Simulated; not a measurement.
All-electron card of AuBr

```xyz
4
Lattice="4.4855 0.0000 0.0000 -2.2428 3.8846 0.0000 0.0000 0.0000 8.0466" Properties=species:S:1:pos:R:3 pbc="T T T"
Au    0.0000    2.5897   -0.4987
Au    2.2428    1.2949    3.5246
Br    0.0000    2.5897    3.5242
Br    2.2428    1.2949    7.5475
```

Atom numbers follow the list: Au1, Au2, Br3, Br4.

The cell was built from the wurtzite type and relaxed in the same program, and has space group P6_3/mmc; it needn't be a known or the stable phase. The relaxation left the symmetry of that type.

No spin–orbit coupling, which matters for the heavy atoms here.

Levels of theory: DFT, PBE, all-electron LAPW, scalar-relativistic; DFT, PBE, PAW with the program's default frozen-core files, scalar-relativistic.

For LAPW: a Γ-centred 9×9×5 k mesh, Fermi–Dirac smearing of 0.05 eV, basis error target 1 meV/atom, no spin polarisation. PAW takes a cutoff of 420 eV at this cell. The runs share mesh, smearing and spin set-up. Values come from LAPW unless marked.

| Item | Value |
| --- | --- |
| Density of states at the Fermi level (0.2 eV bin) | 0.07 states/eV per cell |
| Volume per atom | 236.5 bohr³ |
| Pressure at this cell | 0.01 GPa |

Task: Löwdin charges (with 0.23 e of the cell spilling out of the atomic basis, so their sizes and signs hang on that basis): what does the calculation give?

Result: Au1 0.40, Br3 -0.28 e.

Task: Predict this quantity. Bader charges (from the PAW run).

Result: Au1 +0.21, Br3 -0.21 e.

Task: Band gap: what does the calculation give?

Result: None at this level of theory (metallic, semimetallic, or a small gap that the functional closes).

Of two timed runs behind this (inputs of 4 atoms), the shorter took 95 s of wall time and the longer 9.4 min, on one thread (processor not recorded). The program was a development build.
